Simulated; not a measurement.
Computed with DFT PBE, scalar-relativistic, plane waves, PAW, and for the lanthanide a 4f-in-core norm-conserving potential. Cutoff 660 eV, Γ-centred meshes of about 0.25 Å⁻¹ or finer for metals and 0.3 Å⁻¹ for insulators (2π included), Gaussian smearing. No spin polarisation.

These are static total energies at zero pressure.

Two forms of Pr₄Sb were relaxed alike.

A.

```
Pr Sb
1.0
    -3.09984    3.09984    5.02123
     3.09984   -3.09984    5.02123
     3.09984    3.09984   -5.02123
Pr Sb
4 1
Direct
  0.30570 0.30570 0.00000
  0.69430 0.69430 0.00000
  0.50000 0.00000 0.50000
  0.00000 0.50000 0.50000
  0.00000 0.00000 0.00000
```

B.

```
Pr Sb
1.0
     6.97356    0.00000    0.00000
     0.00000    6.97356    0.00000
     0.00000    0.00000    3.95974
Pr Sb
4 1
Direct
  0.74703 0.74703 0.50000
  0.25298 0.25298 0.50000
  0.74703 0.25298 0.50000
  0.25298 0.74703 0.50000
  0.00000 0.00000 0.00000
```

Task: Which is lower in energy, and by how much?

Result: A is lower, by 82 meV/atom. A has space group I4/mmm (No. 139), 38.6 Å³/atom and no gap on its mesh; B has space group P4/mmm (No. 123), 38.5 Å³/atom and no gap. Counting Pr atoms around Sb (those within 1.25 times the shortest such distance or 1.15 times the sum of covalent radii, 1.27 where that leaves under three), A has Sb 6 and B has Sb 8. In A, Pr on a site of symmetry 4mm has 1 Sb at 3.07 Å, 4 Pr at 3.66 Å, 1 Pr at 3.90 Å and 8 Pr at 4.36–4.52 Å; around Pr on a site of symmetry mmm lie 2 Sb at 3.10 Å, 4 Pr at 3.66 Å and 8 Pr at 4.36–4.38 Å; Sb has 6 Pr at 3.07–3.10 Å. In B, Pr is surrounded by 2 Sb at 3.19 Å, 4 Pr at 3.45–3.53 Å and 2 Pr at 3.96 Å; around Sb lie 8 Pr at 3.19 Å and 2 Sb at 3.96 Å. Both come from trial cells of a structure search, whose lowest cell (Cmmm, 35.7 Å³/atom) lies 213 meV/atom below the lower of the two.

Spin–orbit coupling, which can matter for Sb, is left out. Cells relaxed within their symmetry can be saddle points. Some structure types and database cells were kept out of the candidates from the start, so a known form may be missing.

The lanthanide is trivalent by construction, without f bands, f moments or other valences.

Timing: 3 of the runs behind this (PBE cell relaxation; inputs of 5 atoms) needed 86 s to 3.6 min of wall time each, on 1 to 4 threads of Arm Neoverse V2. Launch command of the longest: `dft run input.yaml --threads 1 --pin off --max-ram 2816MiB --backend cpu --events-out ev --progress --plain --runs-dir out`. The hosts were shared, so the times are rough. The program was a development build.
